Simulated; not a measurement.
Structure: CaClI as a Janus 2H monolayer, at its r2SCAN minimum. In-plane lattice: a = 4.145 Å, b = 4.145 Å, γ = 120.0°; thickness between the outer nuclei 3.54 Å. Around Ca lie 3 Cl at 2.82 Å and 3 I at 3.14 Å; around Cl lie 3 Ca at 2.82 Å; around I lie 3 Ca at 3.14 Å.

4 runs of a plane-wave code on this cell differ in the functional (and in the settings that go with it). Levels are in eV from each run's valence top; v1 is the last filled band, c1 the first empty one.

Run A, mean stress +0.1 N/m (compression positive):
```tsv
point	v4	v3	v2	v1	c1	c2
Γ	-2.93	-1.32	0.00	0.00	5.29	6.29
M	-3.09	-2.67	-0.94	-0.66	4.77	7.03
K	-3.29	-2.11	-1.96	-0.90	5.34	6.92
```

Run B, mean stress +0.1 N/m (compression positive):
```tsv
point	v4	v3	v2	v1	c1	c2
Γ	-2.89	-1.29	0.00	0.00	4.60	5.55
M	-3.05	-2.63	-0.92	-0.64	4.06	6.29
K	-3.25	-2.07	-1.92	-0.88	4.62	6.17
```

Run C, mean stress +0.3 N/m (compression positive):
```tsv
point	v4	v3	v2	v1	c1	c2
Γ	-2.47	-1.13	0.00	0.00	3.73	4.29
M	-2.61	-2.38	-0.80	-0.58	3.06	5.05
K	-2.79	-1.89	-1.74	-0.77	3.55	4.81
```

Run D, mean stress 0.0 N/m (compression positive):
```tsv
point	v4	v3	v2	v1	c1	c2
Γ	-2.64	-1.18	0.00	0.00	4.24	4.81
M	-2.79	-2.44	-0.84	-0.60	3.42	5.59
K	-2.94	-1.93	-1.77	-0.81	3.91	5.30
```

**Question.** Match the runs to PBE, r2SCAN, HSE06, PBE0.

**Answer.** A is PBE0, B is HSE06, C is PBE, D is r2SCAN. In order of the gap: PBE 3.06, r2SCAN 3.42, HSE06 4.06, PBE0 4.77 eV.

No spin polarisation. The prototype was imposed, so other structures may be more stable.

No spin-orbit coupling is included; it can move band edges with weight on the heavy atoms by tenths of an eV.

The stress of a hybrid is loosely converged in these runs.

The meshes of the hybrids are coarse, so their gaps aren't converged to the digits shown.

Wall times with 3 atoms in the input: PBE band structure, 18 s; r2SCAN single point, 30 s; PBE relaxation, 68 s; r2SCAN relaxation, 69 s; PBE0 single point, 6.5 min; HSE06 single point, 6.8 min. They ran on 4 threads of Intel Xeon at 2.5 GHz (Skylake/Cascade Lake). Launch command: `dft run input.yaml --threads 4 --pin off --max-ram 5529MiB --backend cpu --events-out ev --progress --plain --runs-dir out`. Each time covers all that its run computed. The hosts were shared with other jobs. The program was a development build.
